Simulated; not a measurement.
Notes on Mn3IrN

```yaml
crystal:
  lattice:
    - [4.04405, 0.06457, 0.07845]
    - [0.06457, 3.98865, -0.00428]
    - [0.07845, -0.00428, 3.79708]
  atoms:
    - { symbol: Ir, position: [0.98791, 0.99843, 0.00526] }
    - { symbol: Mn, position: [0.99159, 0.48639, 0.51632] }
    - { symbol: Mn, position: [0.48969, 0.00381, 0.50720] }
    - { symbol: Mn, position: [0.48770, 0.50469, 0.99207] }
    - { symbol: N, position: [0.49139, 0.48702, 0.50655] }
```

Method: PBEsol, non-collinear spin; PAW, plane waves to 420 eV, 5×5×5 (shifted by 0.5, 0.5, 0 steps) mesh, fermi-dirac occupations (width 0.0302 eV), atoms fixed.

Magnetic state (reached from a saved solution, and it need not be the lowest): Mn2 along (-0.55, 0.83, 0.00), Mn3 along (-0.56, -0.83, 0.00), Mn4 along (1.00, 0.01, 0.00).

- At the Fermi level: It is a metal, with about 3.3 states/eV a cell as the mean within 0.25 eV of the Fermi level, mostly Mn d (65 %) and Ir d (23 %).
- Forces: The largest is on Mn4: 1.27 eV/Å, components (0.00, 0.15, 1.26). It makes 175° with the line to a nearest neighbour, N5 at 1.84 Å, pointing away from it.
- Formation energy: -0.16 eV an atom against the elements' usual phases (free molecules for gases, crystals otherwise, with no correction for O₂ or N₂), so it is bound against them; other compounds may still compete. Relaxing would lower it.
- Moments: Mn2 2.76, Mn3 2.68, Mn4 2.39 μB of spin moment in small spheres round the atoms, which read low; net size 0.78 μB a cell.

Origin: a cell with some sites substituted, so it need not be a known compound. Caveats: semilocal functionals often miss the gap of such magnets; the k mesh is coarse if the cell is a metal; atoms or cell far from equilibrium.

Run time: the run behind this (5 atoms in its input) took 1.8 min (wall time) on 2 threads (processor not recorded). The program was a development build.
